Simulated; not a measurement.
These are results of DFT PBE, scalar-relativistic, plane waves, PAW, not measurements. Settings: cutoff 420 eV, Γ-centred meshes spaced at most about 0.3 Å⁻¹, and about 0.25 Å⁻¹ or finer for metals (2π included), Gaussian smearing. Spin is collinear in cells that carry moments; the others ran without spin or lost their moments.

All energies are static (0 K, no zero-point motion).

Two relaxed structures of TiCuF4:

1. (parallel moments up to 0.8 μB)

```yaml
crystal:
  lattice:
    - [3.56672, 0.00000, 0.00000]
    - [0.00000, 3.56672, 0.00000]
    - [0.00000, 0.00000, 5.35749]
  atoms:
    - { symbol: Ti, position: [0.00000, 0.00000, 0.00000] }
    - { symbol: Cu, position: [0.50000, 0.50000, 0.50000] }
    - { symbol: F, position: [0.00000, 0.50000, 0.77933] }
    - { symbol: F, position: [0.50000, 0.00000, 0.77933] }
    - { symbol: F, position: [0.00000, 0.50000, 0.22067] }
    - { symbol: F, position: [0.50000, 0.00000, 0.22067] }
```

2. (no moments)

```yaml
crystal:
  lattice:
    - [3.63532, -3.75768, 0.00000]
    - [3.63532, 3.75768, 0.00000]
    - [0.00000, 0.00000, 2.81310]
  atoms:
    - { symbol: Ti, position: [0.00000, 0.00000, 0.00000] }
    - { symbol: Cu, position: [0.50000, 0.50000, 0.50000] }
    - { symbol: F, position: [0.19826, 0.80174, 0.50000] }
    - { symbol: F, position: [0.80174, 0.19826, 0.50000] }
    - { symbol: F, position: [0.26289, 0.26289, 0.00000] }
    - { symbol: F, position: [0.73711, 0.73711, 0.00000] }
```

Question: Which would you expect to be lower, and how large is the difference?

Answer: Cell 2 is lower, by 97 meV/atom. Cell 1 has Ti and Cu ordered on fluorite sites, space group P4/mmm (No. 123), 11.4 Å³/atom and no gap on its mesh; cell 2 has space group Cmmm (No. 65), 12.8 Å³/atom and no gap. Counting F atoms around Cu and Ti (those within 1.25 times the shortest such distance or 1.15 times the sum of covalent radii; the shortest distance is added where it is long for a bond), cell 1 has Ti 8, Cu 8 from 2.3 Å and cell 2 has Ti 6, Cu 6. Their magnetic states differ too. The lower one is the more open, so pressure narrows the difference. Both come from invented guesses. The lowest form computed is the arrangement of cell 2 with parallel moments up to 0.7 μB (Cmmm), 16 meV/atom below it.

In such compounds of Cu and Ti a zero gap at this level may well be an artefact, since no Hubbard U is applied. In Cmmm an odd number of electrons in the primitive cell allows no gap without spin; a larger cell or a magnetic state could open one. Another magnetic order may lie lower. Cells relaxed within their symmetry can be saddle points. Some candidate types were left out of the draw beforehand, so a known form may be missing.
